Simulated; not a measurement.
All numbers below come from DFT PBE, scalar-relativistic, plane waves, PAW. All cells share a 420 eV cutoff and Γ-centred k meshes spaced at most about 0.3 Å⁻¹ (about 0.25 or finer for metals, 2π included). No spin polarisation.

Temperature and zero-point effects are left out.

Two forms of Zn2CdN2 were relaxed alike.

A.

```cif
data_structure
_symmetry_space_group_name_H-M 'I-42d'
_symmetry_Int_Tables_number 122
_cell_length_a 5.1557
_cell_length_b 5.1557
_cell_length_c 12.0441
_cell_angle_alpha 90.000
_cell_angle_beta 90.000
_cell_angle_gamma 90.000
_cell_volume 320.14
loop_
_atom_site_label
_atom_site_type_symbol
_atom_site_symmetry_multiplicity
_atom_site_Wyckoff_symbol
_atom_site_fract_x
_atom_site_fract_y
_atom_site_fract_z
_atom_site_occupancy
Zn1 Zn 8 c 0.00000 0.00000 0.10797 1
Cd1 Cd 4 b 0.50000 0.50000 0.00000 1
N1 N 8 d 0.74151 0.25000 0.12500 1
```

B.

```cif
data_structure
_symmetry_space_group_name_H-M 'Fddd:1'
_symmetry_Int_Tables_number 70
_cell_length_a 7.4156
_cell_length_b 7.6606
_cell_length_c 9.2723
_cell_angle_alpha 90.000
_cell_angle_beta 90.000
_cell_angle_gamma 90.000
_cell_volume 526.74
loop_
_atom_site_label
_atom_site_type_symbol
_atom_site_symmetry_multiplicity
_atom_site_Wyckoff_symbol
_atom_site_fract_x
_atom_site_fract_y
_atom_site_fract_z
_atom_site_occupancy
Zn1 Zn 16 g 0.00000 0.00000 0.35035 1
Cd1 Cd 8 a 0.00000 0.00000 0.00000 1
N1 N 16 f 0.50000 0.21133 0.00000 1
```

Question: Which is lower in energy, and by how much?

Answer: B is lower, by 50 meV/atom. A has space group I-42d (No. 122), 16.0 Å³/atom and a gap of 0.21 eV on its mesh; B has space group Fddd (No. 70), 13.2 Å³/atom and a gap of 0.02 eV. Counting N atoms around Cd and Zn (those within 1.25 times the shortest such distance or 1.15 times the sum of covalent radii), A has Zn 2, Cd 4 and B has Zn 4, Cd 2. The denser one is the lower, and pressure would at first widen the difference. Even the lower one lies +0.35 eV/atom against the reference forms of the elements (uncorrected), so neither is stable at this level. In A, around Zn lie 2 N at 1.87 Å; around Cd lie 4 N at 2.34 Å; N has 2 Zn at 1.87 Å and 2 Cd at 2.34 Å. In B, Zn is surrounded by 4 N at 2.10–2.13 Å, 3 Zn at 2.70–2.78 Å and 2 Cd at 2.82 Å; around Cd lie 2 N at 2.21 Å and 4 Zn at 2.82 Å; N has 4 Zn at 2.10–2.13 Å and 1 Cd at 2.21 Å. Both come from invented guesses. The lowest form computed isn't among them: it has space group P3m1 (No. 156), 22.6 Å³/atom and lies 164 meV/atom below the best shown.

Kohn–Sham gaps at this level usually fall short of measured ones. Cells relaxed within their symmetry can be saddle points. Some candidate types were left out of the draw beforehand, so a known form may be missing.
